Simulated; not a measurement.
Bi2Te2Se in the borrowed Y2Co2I type (No. 194): a relaxation of cell and atoms in a plane-wave code (PBEsol). The starting cell was estimated from covalent radii.

```yaml
crystal:
  lattice:
    - [4.5255996, 0.0, 0.0]
    - [-2.2627998, 3.91928422, 0.0]
    - [0.0, 0.0, 19.30852105]
  atoms:
    - { symbol: Bi, position: [0.0, 0.0, 0.60509553] }
    - { symbol: Bi, position: [0.0, 0.0, 0.39490447] }
    - { symbol: Bi, position: [0.0, 0.0, 0.10509553] }
    - { symbol: Bi, position: [0.0, 0.0, 0.89490447] }
    - { symbol: Te, position: [0.66666667, 0.33333333, 0.00396042] }
    - { symbol: Te, position: [0.33333333, 0.66666667, 0.99603958] }
    - { symbol: Te, position: [0.33333333, 0.66666667, 0.50396042] }
    - { symbol: Te, position: [0.66666667, 0.33333333, 0.49603958] }
    - { symbol: Se, position: [0.66666667, 0.33333333, 0.75] }
    - { symbol: Se, position: [0.33333333, 0.66666667, 0.25] }
kpoints:
  mp_grid: { grid: [6, 6, 2] }
hamiltonian:
  xc: pbesol
scf:
  occupations: { method: fermi_dirac, width: 0.03 }
relax:
  f_tol: 0.01
  cell: {}
  max_steps: 120
```

The trajectory has 13 recorded frames, each with fractional positions and then forces in eV/Å along x, y and z. The last, and any step after a large change of cell, is solved on a basis re-selected at its cell; pressure is positive in compression.

Step 1: energy 0.0 meV/atom from step 1, largest force component 1.831 eV/Å, pressure +6.77 GPa; a = 4.526 Å, b = 4.526 Å, c = 19.309 Å, α = 90.00°, β = 90.00°, γ = 120.00°
```
Bi 0.0000 0.0000 0.6051     0.000   0.000   1.831
Bi 0.0000 0.0000 0.3949     0.000   0.000  -1.831
Bi 0.0000 0.0000 0.1051     0.000   0.000   1.831
Bi 0.0000 0.0000 0.8949     0.000   0.000  -1.831
Te 0.6667 0.3333 0.0040     0.000   0.000   0.958
Te 0.3333 0.6667 0.9960     0.000   0.000  -0.958
Te 0.3333 0.6667 0.5040     0.000   0.000   0.958
Te 0.6667 0.3333 0.4960     0.000   0.000  -0.958
Se 0.6667 0.3333 0.7500     0.000   0.000   0.000
Se 0.3333 0.6667 0.2500     0.000   0.000   0.000
```

Step 2: energy -342.0 meV/atom from step 1, largest force component 1.291 eV/Å, pressure +0.09 GPa; a = 4.746 Å, b = 4.746 Å, c = 18.637 Å, α = 90.00°, β = 90.00°, γ = 120.00°
```
Bi 0.0000 0.0000 0.6124     0.000   0.000   1.014
Bi 0.0000 0.0000 0.3876     0.000   0.000  -1.014
Bi 0.0000 0.0000 0.1124     0.000   0.000   1.014
Bi 0.0000 0.0000 0.8876     0.000   0.000  -1.014
Te 0.6667 0.3333 0.0079     0.000   0.000   1.291
Te 0.3333 0.6667 0.9921     0.000   0.000  -1.291
Te 0.3333 0.6667 0.5079     0.000   0.000   1.291
Te 0.6667 0.3333 0.4921     0.000   0.000  -1.291
Se 0.6667 0.3333 0.7500     0.000   0.000   0.000
Se 0.3333 0.6667 0.2500     0.000   0.000   0.000
```

Step 3: energy -566.8 meV/atom from step 1, largest force component 1.832 eV/Å, pressure -1.46 GPa; a = 4.814 Å, b = 4.814 Å, c = 17.716 Å, α = 90.00°, β = 90.00°, γ = 120.00°
```
Bi 0.0000 0.0000 0.6188     0.000   0.000   0.843
Bi 0.0000 0.0000 0.3812     0.000   0.000  -0.843
Bi 0.0000 0.0000 0.1188     0.000   0.000   0.843
Bi 0.0000 0.0000 0.8812     0.000   0.000  -0.843
Te 0.6667 0.3333 0.0147     0.000   0.000   1.832
Te 0.3333 0.6667 0.9853     0.000   0.000  -1.832
Te 0.3333 0.6667 0.5147     0.000   0.000   1.832
Te 0.6667 0.3333 0.4853     0.000   0.000  -1.832
Se 0.6667 0.3333 0.7500     0.000   0.000   0.000
Se 0.3333 0.6667 0.2500     0.000   0.000   0.000
```

Step 4: energy -809.8 meV/atom from step 1, largest force component 2.078 eV/Å, pressure -2.20 GPa; a = 4.841 Å, b = 4.841 Å, c = 16.850 Å, α = 90.00°, β = 90.00°, γ = 120.00°
```
Bi 0.0000 0.0000 0.6251     0.000   0.000   0.809
Bi 0.0000 0.0000 0.3749     0.000   0.000  -0.809
Bi 0.0000 0.0000 0.1251     0.000   0.000   0.809
Bi 0.0000 0.0000 0.8749     0.000   0.000  -0.809
Te 0.6667 0.3333 0.0248     0.000   0.000   2.078
Te 0.3333 0.6667 0.9752     0.000   0.000  -2.078
Te 0.3333 0.6667 0.5248     0.000   0.000   2.078
Te 0.6667 0.3333 0.4752     0.000   0.000  -2.078
Se 0.6667 0.3333 0.7500     0.000   0.000   0.000
Se 0.3333 0.6667 0.2500     0.000   0.000   0.000
```

Step 5: energy -993.0 meV/atom from step 1, largest force component 1.700 eV/Å, pressure -2.04 GPa; a = 4.824 Å, b = 4.824 Å, c = 16.314 Å, α = 90.00°, β = 90.00°, γ = 120.00°
```
Bi 0.0000 0.0000 0.6305     0.000   0.000   0.790
Bi 0.0000 0.0000 0.3695     0.000   0.000  -0.790
Bi 0.0000 0.0000 0.1305     0.000   0.000   0.790
Bi 0.0000 0.0000 0.8695     0.000   0.000  -0.790
Te 0.6667 0.3333 0.0351     0.000   0.000   1.700
Te 0.3333 0.6667 0.9649     0.000   0.000  -1.700
Te 0.3333 0.6667 0.5351     0.000   0.000   1.700
Te 0.6667 0.3333 0.4649     0.000   0.000  -1.700
Se 0.6667 0.3333 0.7500     0.000   0.000   0.000
Se 0.3333 0.6667 0.2500     0.000   0.000   0.000
```

Step 6: energy -1128.7 meV/atom from step 1, largest force component 1.077 eV/Å, pressure -1.02 GPa; a = 4.773 Å, b = 4.773 Å, c = 16.046 Å, α = 90.00°, β = 90.00°, γ = 120.00°
```
Bi 0.0000 0.0000 0.6368     0.000   0.000   0.752
Bi 0.0000 0.0000 0.3632     0.000   0.000  -0.752
Bi 0.0000 0.0000 0.1368     0.000   0.000   0.752
Bi 0.0000 0.0000 0.8632     0.000   0.000  -0.752
Te 0.6667 0.3333 0.0452     0.000   0.000   1.077
Te 0.3333 0.6667 0.9548     0.000   0.000  -1.077
Te 0.3333 0.6667 0.5452     0.000   0.000   1.077
Te 0.6667 0.3333 0.4548     0.000   0.000  -1.077
Se 0.6667 0.3333 0.7500     0.000   0.000   0.000
Se 0.3333 0.6667 0.2500     0.000   0.000   0.000
```

Step 7: energy -1247.0 meV/atom from step 1, largest force component 0.447 eV/Å, pressure +0.50 GPa; a = 4.646 Å, b = 4.646 Å, c = 16.499 Å, α = 90.00°, β = 90.00°, γ = 120.00°
```
Bi 0.0000 0.0000 0.6462     0.000   0.000   0.346
Bi 0.0000 0.0000 0.3538     0.000   0.000  -0.346
Bi 0.0000 0.0000 0.1462     0.000   0.000   0.346
Bi 0.0000 0.0000 0.8538     0.000   0.000  -0.346
Te 0.6667 0.3333 0.0555     0.000   0.000   0.447
Te 0.3333 0.6667 0.9445     0.000   0.000  -0.447
Te 0.3333 0.6667 0.5555     0.000   0.000   0.447
Te 0.6667 0.3333 0.4445     0.000   0.000  -0.447
Se 0.6667 0.3333 0.7500     0.000   0.000   0.000
Se 0.3333 0.6667 0.2500     0.000   0.000   0.000
```

Step 8: energy -1316.2 meV/atom from step 1, largest force component 0.167 eV/Å, pressure +0.68 GPa; a = 4.525 Å, b = 4.525 Å, c = 17.464 Å, α = 90.00°, β = 90.00°, γ = 120.00°
```
Bi 0.0000 0.0000 0.6505     0.000   0.000   0.159
Bi 0.0000 0.0000 0.3495     0.000   0.000  -0.159
Bi 0.0000 0.0000 0.1505     0.000   0.000   0.159
Bi 0.0000 0.0000 0.8495     0.000   0.000  -0.159
Te 0.6667 0.3333 0.0603     0.000   0.000   0.167
Te 0.3333 0.6667 0.9397     0.000   0.000  -0.167
Te 0.3333 0.6667 0.5603     0.000   0.000   0.167
Te 0.6667 0.3333 0.4397     0.000   0.000  -0.167
Se 0.6667 0.3333 0.7500     0.000   0.000   0.000
Se 0.3333 0.6667 0.2500     0.000   0.000   0.000
```

Step 9: energy -1358.0 meV/atom from step 1, largest force component 0.236 eV/Å, pressure +0.75 GPa; a = 4.405 Å, b = 4.405 Å, c = 18.430 Å, α = 90.00°, β = 90.00°, γ = 120.00°
```
Bi 0.0000 0.0000 0.6514     0.000   0.000   0.236
Bi 0.0000 0.0000 0.3486     0.000   0.000  -0.236
Bi 0.0000 0.0000 0.1514     0.000   0.000   0.236
Bi 0.0000 0.0000 0.8486     0.000   0.000  -0.236
Te 0.6667 0.3333 0.0615     0.000   0.000   0.097
Te 0.3333 0.6667 0.9385     0.000   0.000  -0.097
Te 0.3333 0.6667 0.5615     0.000   0.000   0.097
Te 0.6667 0.3333 0.4385     0.000   0.000  -0.097
Se 0.6667 0.3333 0.7500     0.000   0.000   0.000
Se 0.3333 0.6667 0.2500     0.000   0.000   0.000
```

Step 10: energy -1381.0 meV/atom from step 1, largest force component 0.227 eV/Å, pressure -0.14 GPa; a = 4.323 Å, b = 4.323 Å, c = 19.378 Å, α = 90.00°, β = 90.00°, γ = 120.00°
```
Bi 0.0000 0.0000 0.6544     0.000   0.000  -0.083
Bi 0.0000 0.0000 0.3456     0.000   0.000   0.083
Bi 0.0000 0.0000 0.1544     0.000   0.000  -0.083
Bi 0.0000 0.0000 0.8456     0.000   0.000   0.083
Te 0.6667 0.3333 0.0635     0.000   0.000   0.227
Te 0.3333 0.6667 0.9365     0.000   0.000  -0.227
Te 0.3333 0.6667 0.5635     0.000   0.000   0.227
Te 0.6667 0.3333 0.4365     0.000   0.000  -0.227
Se 0.6667 0.3333 0.7500     0.000   0.000   0.000
Se 0.3333 0.6667 0.2500     0.000   0.000   0.000
```

Step 11: energy -1386.9 meV/atom from step 1, largest force component 0.064 eV/Å, pressure 0.00 GPa; a = 4.266 Å, b = 4.266 Å, c = 20.036 Å, α = 90.00°, β = 90.00°, γ = 120.00°
```
Bi 0.0000 0.0000 0.6557     0.000   0.000   0.000
Bi 0.0000 0.0000 0.3443     0.000   0.000   0.000
Bi 0.0000 0.0000 0.1557     0.000   0.000   0.000
Bi 0.0000 0.0000 0.8443     0.000   0.000   0.000
Te 0.6667 0.3333 0.0668     0.000   0.000   0.064
Te 0.3333 0.6667 0.9332     0.000   0.000  -0.064
Te 0.3333 0.6667 0.5668     0.000   0.000   0.064
Te 0.6667 0.3333 0.4332     0.000   0.000  -0.064
Se 0.6667 0.3333 0.7500     0.000   0.000   0.000
Se 0.3333 0.6667 0.2500     0.000   0.000   0.000
```

Step 12: energy -1387.2 meV/atom from step 1, largest force component 0.008 eV/Å, pressure -0.01 GPa; a = 4.274 Å, b = 4.274 Å, c = 20.063 Å, α = 90.00°, β = 90.00°, γ = 120.00°
```
Bi 0.0000 0.0000 0.6562     0.000   0.000   0.008
Bi 0.0000 0.0000 0.3438     0.000   0.000  -0.008
Bi 0.0000 0.0000 0.1562     0.000   0.000   0.008
Bi 0.0000 0.0000 0.8438     0.000   0.000  -0.008
Te 0.6667 0.3333 0.0680     0.000   0.000   0.006
Te 0.3333 0.6667 0.9320     0.000   0.000  -0.006
Te 0.3333 0.6667 0.5680     0.000   0.000   0.006
Te 0.6667 0.3333 0.4320     0.000   0.000  -0.006
Se 0.6667 0.3333 0.7500     0.000   0.000   0.000
Se 0.3333 0.6667 0.2500     0.000   0.000   0.000
```

Step 13: energy -1386.8 meV/atom from step 1, largest force component 0.008 eV/Å, pressure -0.02 GPa; a = 4.274 Å, b = 4.274 Å, c = 20.063 Å, α = 90.00°, β = 90.00°, γ = 120.00°
```
Bi 0.0000 0.0000 0.6562     0.000   0.000   0.008
Bi 0.0000 0.0000 0.3438     0.000   0.000  -0.008
Bi 0.0000 0.0000 0.1562     0.000   0.000   0.008
Bi 0.0000 0.0000 0.8438     0.000   0.000  -0.008
Te 0.6667 0.3333 0.0680     0.000   0.000   0.006
Te 0.3333 0.6667 0.9320     0.000   0.000  -0.006
Te 0.3333 0.6667 0.5680     0.000   0.000   0.006
Te 0.6667 0.3333 0.4320     0.000   0.000  -0.006
Se 0.6667 0.3333 0.7500     0.000   0.000   0.000
Se 0.3333 0.6667 0.2500     0.000   0.000   0.000
```

In 12 steps the volume changed by -7.3 %; between the first SCF and the last, each on a basis chosen for its cell, the energy fell by 1387 meV an atom. Final cell: space group P6_3/mmc (No. 194), hexagonal; conventional cell a = 4.274 Å, c = 20.063 Å, 31.74 Å³ an atom. Bi has 3 Te at 3.04 Å and 3 Se at 3.10 Å; Te has 3 Bi at 3.04 Å; Se has 6 Bi at 3.10 Å.

Run as `dft run input.yaml --threads 4 --pin off --max-ram 4608MiB --backend cpu --events-out ev --progress --plain --runs-dir out`. It took 99 s on 4 threads of Arm Neoverse V1 (shared host); peak host memory 1.2 GiB.

Computed, not measured; no magnetism was allowed, and whether the structure is a known phase isn't checked.
